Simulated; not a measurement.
Theory: DFT PBE, scalar-relativistic, plane waves, PAW. All cells share a 420 eV cutoff and Γ-centred k meshes spaced about 0.3 Å⁻¹ or finer (0.25 for metals, 2π included). No spin polarisation in the final relaxations.

Temperature and zero-point effects are left out. All come from trial cells, and lower structures may exist.

Question: Order these relaxed structures of Ti6Mo by energy, lowest first, with the energy over the lowest of them.
A.

```
Ti Mo
1.0
     0.00000    4.01640    4.01640
     4.01640    0.00000    4.01640
     4.01640    4.01640    0.00000
Ti Mo
6 1
Cartesian
  0.0000 2.0082 2.0082
  4.0164 2.0082 2.0082
  2.0082 0.0000 2.0082
  2.0082 4.0164 2.0082
  2.0082 2.0082 0.0000
  2.0082 2.0082 4.0164
  4.0164 4.0164 4.0164
```

B.

```
Ti Mo
1.0
    -3.26662    3.26662    2.97171
     3.26662   -3.26662    2.97171
     3.26662    3.26662   -2.97171
Ti Mo
6 1
Direct
  0.50000 0.50000 0.50000
  0.00000 0.00000 0.50000
  0.50000 0.00000 0.00000
  0.00000 0.50000 0.00000
  0.50000 0.00000 0.50000
  0.00000 0.50000 0.50000
  0.50000 0.50000 0.00000
```

C.

```
Ti Mo
1.0
     5.30810    0.00000    0.00000
     0.00000    5.30810    0.00000
     0.00000    0.00000    4.59769
Ti Mo
6 1
Direct
  0.50000 0.00000 0.50000
  0.00000 0.50000 0.50000
  0.24313 0.24313 0.00000
  0.75687 0.75687 0.00000
  0.75687 0.24313 0.00000
  0.24313 0.75687 0.00000
  0.00000 0.00000 0.50000
```

Answer: B (0 meV/atom), A (25 meV/atom), C (37 meV/atom). Forms: B I4/mmm; A Fm-3m; C P4/mmm. Counting all near atoms (those within 1.25 times the shortest distance at each site; a plus sign parts nearer from farther groups; a slash parts the counts of unlike sites): B has Ti 12, Mo 8+4; A has Ti 10, Mo 12; C has Ti 10/2+8, Mo 4+8. Even the lowest lies +0.33 eV/atom against the elements.

The k mesh leaves some 4 meV/atom of noise in the energy of each metallic cell. A magnetic state wasn't ruled out in cells without spin, among them P4/mmm. With atoms moved at random, P4/mmm (by 122 meV/atom) fell into a lower structure. Without a clear test, and held by symmetry: I4/mmm and Fm-3m. Some candidate types were left out of the draw beforehand, so a known form may be missing.

Cost: 6 of the runs behind this (PBE cell relaxation; inputs of 7 atoms) took 7.8 to 62 s of wall time each (median 35 s), on one thread of Intel Xeon 6975P-C (Granite Rapids). Launch command: `dft run input.yaml --threads 1 --pin off --max-ram 2560MiB --backend cpu --events-out ev --progress --plain --runs-dir out`. The hosts were shared, and the program was a development build.
